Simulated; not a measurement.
Crystal: TlS.

```
Tl S
1.0
     0.00000    2.92866    2.92866
     2.92866    0.00000    2.92866
     2.92866    2.92866    0.00000
Tl S
1 1
Cartesian
  0.0000 0.0000 0.0000
  2.9287 2.9287 2.9287
```

The cell was built by a generator and needn't be a form met in nature.

Base run:

```yaml
Program: an electronic-structure code
Functional: LDA
Potentials_or_basis: built-in PAW
Cutoff: "420 eV (not typed: the program's choice for these potentials)"
k_mesh: 6 × 6 × 6
Occupations: fermi-dirac, width 0.05 eV
Spin: spin-orbit coupling, no magnetisation
```

Its results: band gap on the k mesh none (metal or under the smearing width); pressure -5.4 GPa.

Problem. The run is repeated on the same cell with these changes: spin from spin-orbit coupling, no magnetisation to no spin polarisation; potential files from those of the base run to others of the same set. What comes out?

Solution. Band gap on the k mesh none (metal or under the smearing width); pressure -4.9 GPa.

Caveats: the PAW data sets come from PBE, with cores solved anew for the run's functional, which leaves a small shift of forces and pressure; spin-orbit coupling is left out, which moves the levels of the heavy elements (some runs).

Wall time of the runs with 2 atoms in the input: LDA band structure, 2 s; LDA band structure with spin-orbit coupling, 10 s. They ran on 2 threads of Arm Neoverse V2. This isn't a like-for-like benchmark. The hosts were shared with other jobs. The program was a development build.
